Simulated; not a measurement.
Computed with an electronic-structure code, DFT PBE, scalar-relativistic, plane waves, PAW. Settings: cutoff 420 eV, Γ-centred meshes spaced at most about 0.3 Å⁻¹, and about 0.25 Å⁻¹ or finer for metals (2π included), Gaussian smearing. No spin polarisation.

All energies are static (0 K, no zero-point motion).

Compare these two cells of Hf3Cl, each relaxed at this level.

A. Space group P6/mmm (No. 191), hexagonal, a = 4.966 Å, c = 4.617 Å. Around Hf on a site of symmetry 6/mmm lie 2 Cl at 2.31 Å and 12 Hf at 3.68 Å; Hf on a site of symmetry -6m2 has 3 Hf at 2.87 Å, 3 Cl at 2.87 Å and 6 Hf at 3.68 Å; around Cl lie 2 Hf at 2.31 Å and 6 Hf at 2.87 Å.

B. Space group Fm-3m (No. 225), cubic, a = 7.012 Å. Hf on a site of symmetry -43m is surrounded by 4 Cl at 3.04 Å, 4 Hf at 3.04 Å and 6 Hf at 3.51 Å; Hf on a site of symmetry m-3m has 8 Hf at 3.04 Å and 6 Cl at 3.51 Å; Cl has 8 Hf at 3.04 Å and 6 Hf at 3.51 Å.

Task: Which form is favoured at zero pressure, and by what margin per atom?

Result: B is lower, by 279 meV/atom. A has space group P6/mmm (No. 191), 24.7 Å³/atom and no gap on its mesh; B has the BiF3 (D0_3) type, space group Fm-3m (No. 225), 21.5 Å³/atom and no gap. Counting Hf atoms around Cl (those within 1.25 times the shortest such distance or 1.15 times the sum of covalent radii; a plus sign parts nearer from farther groups), A has Cl 2+6 and B has Cl 8+6. The denser one is the lower, and pressure would at first widen the difference. Even the lower one lies +0.51 eV/atom against the reference forms of the elements (uncorrected), so neither is stable at this level. Both come from invented guesses.

Spin–orbit coupling, which can matter for Hf, is left out. In P6/mmm, Fm-3m an odd number of electrons in the primitive cell allows no gap without spin; a larger cell or a magnetic state could open one. A magnetic state wasn't ruled out in cells without spin, among them P6/mmm, Fm-3m. Cells relaxed within their symmetry can be saddle points.

The cubic cell's advantage probably comes from metal-metal bonding. Chloride formation ties up only a small share of the hafnium valence electrons, leaving most of them in d-derived states that gain energy from close Hf-Hf contacts. In B both kinds of Hf have metal neighbours at 3.04 Å, whereas in A one kind has none listed nearer than 3.68 Å. A also squeezes Cl between two Hf atoms at 2.31 Å, very short for a chloride with further metal neighbours, which suggests a repulsive strain that the open framework can't relieve.

B pays for its metal network with Hf-Cl contacts too long for strong bonds, so neither cell combines good metallic and good ionic bonding. Known reduced hafnium chlorides do so by separating metal layers from chlorine layers. Since hafnium chlorides form exothermically from the elements, decomposition into hafnium metal and such a chloride should be even more favourable than the +0.51 eV/atom implies. The preference for B is therefore a ranking of two unfavourable arrangements, not evidence for a cubic subchloride.
